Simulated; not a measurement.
## Ti₂TeP₂: from a guess to a relaxed structure

Computed with DFT PBE, scalar-relativistic, plane waves, PAW. Cutoff 420 eV, Gaussian smearing, Γ-centred meshes. Cell and atoms relax first on a coarse mesh, the cell is then made exact in the group found at 0.06 to 0.08 Å, and last on a converged mesh; the steps can't lower the symmetry of their start. No spin polarisation.

Recipe of this trial structure of Ti₂TeP₂: random cell by space group and Wyckoff sites (Amm2, No. 38). Its size is a rough estimate.

```xyz
5
Lattice="6.2263 0.0000 0.0000 0.0000 4.3543 2.2981 0.0000 -4.3543 2.2981" Properties=species:S:1:pos:R:3 pbc="T T T"
Ti    0.0000    1.9756    2.4269
Ti    0.0000   -1.9756    2.4269
Te    0.0000    0.0000    1.3648
P     3.1132    2.6084    1.5029
P     3.1132   -2.6084    1.5029
```

The zero of energy is the elements' standard structures at the same level; no fitted shifts are applied. The references include black phosphorus.

Q: Describe the relaxed structure.

A: The symmetry goes from Amm2 (No. 38) to Cmmm (No. 65). The volume per atom shrinks by 24.8 %, from 24.9 to 18.7 Å³. The shortest distance goes from 2.24 Å (Ti–Te) to 2.35 Å (P–P). The end is written in a standard setting, so origin, axes and order of atoms can differ from the start's. Conventional cell: a = 5.933 Å, b = 9.235 Å, c = 3.419 Å. Ti is surrounded by 4 P at 2.53 Å, 2 Te at 2.74 Å and 2 Ti at 2.97 Å; around Te lie 4 Ti at 2.74 Å; P has 1 P at 2.35 Å and 4 Ti at 2.53 Å.

```cif
data_structure
_symmetry_space_group_name_H-M 'P 1'
_symmetry_Int_Tables_number 1
_cell_length_a 5.4884
_cell_length_b 5.4884
_cell_length_c 3.4189
_cell_angle_alpha 90.000
_cell_angle_beta 90.000
_cell_angle_gamma 114.558
_cell_volume 93.67
loop_
_atom_site_label
_atom_site_type_symbol
_atom_site_fract_x
_atom_site_fract_y
_atom_site_fract_z
_atom_site_occupancy
Ti1 Ti 0.00000 0.50000 0.00000 1
Ti2 Ti 0.50000 0.00000 0.00000 1
Te1 Te 0.00000 0.00000 0.00000 1
P1 P 0.62706 0.37294 0.50000 1
P2 P 0.37294 0.62706 0.50000 1
```

Q: Give its energy and gap.

A: The energy over the elements is −0.76 eV/atom and the gap on the 6×6×10 mesh of the 5-atom cell is 0 eV (a metal).

Whether it is stable depends on the other phases of the system, which aren't compared here.

The last run used Gaussian smearing of 0.10 eV. Spin–orbit coupling, which can matter for Te, is left out. The reference forms of P and Te are held partly by dispersion forces, which this level lacks. A later test with randomly moved atoms came back to the same energy, though modes that don't fit the test's cell weren't probed.

Cost: 4 of the runs behind this (inputs of 5 atoms; 1 unconverged or failed) lasted 23 s to 2.3 min of wall time each, on one thread of Arm Neoverse V1. Of these: PBE single point, 23 s; PBE cell relaxation (2 runs), 31 s to 1.7 min each. Launch command: `dft run input.yaml --threads 1 --pin off --max-ram 2560MiB --backend cpu --events-out ev --progress --plain --runs-dir out`. The times give a sense of scale, and aren't a controlled comparison. The hosts were shared, so the times are rough. The program was a development build.
